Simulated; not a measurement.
Runs of the program on TiO. It takes space group Pm-3m (No. 221, cubic). Conventional cell: a = 2.708 Å, b = 2.708 Å, c = 2.708 Å, α = 90.00°, β = 90.00°, γ = 90.00°. Ti (site symmetry m-3m) has 8 O at 2.35 Å as nearest neighbours. O (site symmetry m-3m) is surrounded by 8 Ti at 2.35 Å. The cell comes from a database or a generator and needn't be the stable form of this composition.

| screening (1/Å) | gap on the mesh (eV) | pressure (GPa) |
| --- | --- | --- |
| 0.3 | none | -20.3 |
| 0.15 | none | (a) |
| 0.1 | none | (b) |
| 0.4 | none | -19.6 |
| 0.6 | none | -18.3 |

Alike in all rows: task single point; level HSE06 form with a typed share of exact exchange; potentials or basis built-in PAW; no spin polarisation; cell as given; k mesh 5 × 5 × 5; cutoff (eV) 420; smearing fermi-dirac 0.05 eV; the mesh is coarse, so values aren't converged.

Task: Fill in the values left out.

Result: (a) -21.1; (b) -21.3.

Caveats: all runs use coarse meshes; the PAW data sets come from PBE, with cores solved anew for the run's functional, which leaves a small shift of forces and pressure; the thresholds are loose for stress.

A gap of «none» marks a metal or a gap under the smearing width.

Cost: 5 timed runs behind this (inputs of 2 atoms) took 12 to 16 s of wall time each (median 13 s), on one thread of Intel Xeon at 2.3 GHz. Launch command: `dft run input.yaml --threads 1 --pin off --max-ram 3584MiB --backend cpu --events-out ev --progress --plain --runs-dir out`. The hosts were shared with other jobs. The program was a development build.
